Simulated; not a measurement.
Crystal: CrTe.

```xyz
2
Lattice="3.5592 0.0000 0.0000 0.0000 3.5592 0.0000 0.0000 0.0000 3.5592" Properties=species:S:1:pos:R:3 pbc="T T T"
Cr    0.0000    0.0000    0.0000
Te    1.7796    1.7796    1.7796
```

The cell comes from a database or a generator and needn't be the stable form of this composition.

Base run:

- Program: an electronic-structure code
- Functional: LDA
- Potentials or basis: built-in PAW
- Cutoff: 420 eV (not typed: the program's choice for these potentials)
- k mesh: 6 × 6 × 6
- Occupations: fermi-dirac, width 0.05 eV
- Spin: collinear spin, ferromagnetic start
- Starting moments: [3.0, 0.0] μB
- Hubbard terms: Cr d U = 5 eV

Its results: band gap on the k mesh none (metal or under the smearing width); pressure 0.2 GPa; net moment 4.23 μB per cell; site moments Cr +4.28; Te -0.33 μB.

**Question.** After a change of settings the same cell gave: band gap on the k mesh none (metal or under the smearing width); pressure -4.0 GPa; net moment 4.08 μB per cell; site moments Cr +4.07; Te -0.27 μB. Which change was it?
A. hubbard terms from Cr d U = 5 eV to none; hubbard projectors from ortho-atomic (the default) to none
B. hubbard terms from Cr d U = 5 eV to Cr d U = 2 eV
C. hubbard terms from Cr d U = 5 eV to Cr d U = 4 eV

**Answer.** B.

Caveats: the magnetic or orbital state may not be the lowest; a cell with one magnetic atom can't hold antiferromagnetic order, which such compounds often take; the PAW data sets come from PBE, with cores solved anew for the run's functional, which leaves a small shift of forces and pressure; the U is typed as a test and isn't derived for this compound; the density of states is complete only up to the lowest level of the last band computed.

Time and hardware: 7 timed runs behind this (inputs of 2 atoms) took 1.9 to 2.9 s of wall time each (median 2.6 s), on 2 threads of Arm Neoverse V2. Launch command: `dft run input.yaml --threads 2 --pin off --max-ram 5632MiB --backend cpu --events-out ev --progress --plain --runs-dir out`. The hosts were shared, so the times are rough. The program was a development build.
